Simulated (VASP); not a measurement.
ZrS2: single point with PBE+D3(BJ)

Slab: ZrS2, a slab with vacuum.

```
S Zr
1.0
     0.00000    6.31930    0.00000
    -5.47267   -3.15965    0.00000
     0.00000    0.00000   23.91355
S Zr
6 3
Cartesian
  -4.6811 -1.2200 13.4972
  -1.0614 5.1153 13.4972
  -2.8574 1.9726 13.4972
  -2.8666 4.0624 16.4641
  -4.6909 0.9028 16.4704
  -1.0424 0.9028 16.4751
  -4.6962 3.0086 15.0371
  -1.0392 3.0049 15.0371
  -2.8645 -0.1456 15.0371
```

The cell was built by a generator and needn't be a form met in nature.

* Program: VASP 6.6.1
* Task: single point
* Functional: PBE
* Dispersion: D3(BJ)
* Potentials or basis: VASP PAW PBE potentials, release 64 (S, Zr_sv)
* Cutoff: 520 eV
* k mesh: 6 × 6 × 1
* Occupations: gaussian, width 0.04 eV
* Spin: no spin polarisation

```
Largest force              : 0.850 eV/Å
Band gap on the k mesh     : 0.99 eV
Dispersion energy per atom : -0.244 eV
```

Forces in eV/Å, atoms in the order of the input:
```
S   -0.058  0.097  0.718
S    0.113  0.002  0.718
S   -0.055 -0.099  0.718
S    0.000  0.000  0.160
S    0.000  0.000  0.116
S    0.000  0.000  0.116
Zr   0.051 -0.003 -0.848
Zr  -0.023  0.045 -0.848
Zr  -0.028 -0.043 -0.848
```

Levels at points of the mesh, in eV from the valence-band top:
```tsv
k point	band 33	band 34	band 35	band 36	band 37	band 38	band 39	band 40
(0.00, 0.00, 0.00)	-1.64	-0.95	0.00	0.00	1.64	1.64	2.43	2.43
(0.50, 0.00, 0.00)	-1.25	-0.90	-0.61	-0.60	0.99	1.98	1.99	2.26
```

It took 14 min on 1 thread of Intel(R) Xeon(R) 6975P-C (Granite Rapids) (shared host), peak memory 0.95 GiB.

PBE gaps usually lie below the measured ones, often by a third to a half.
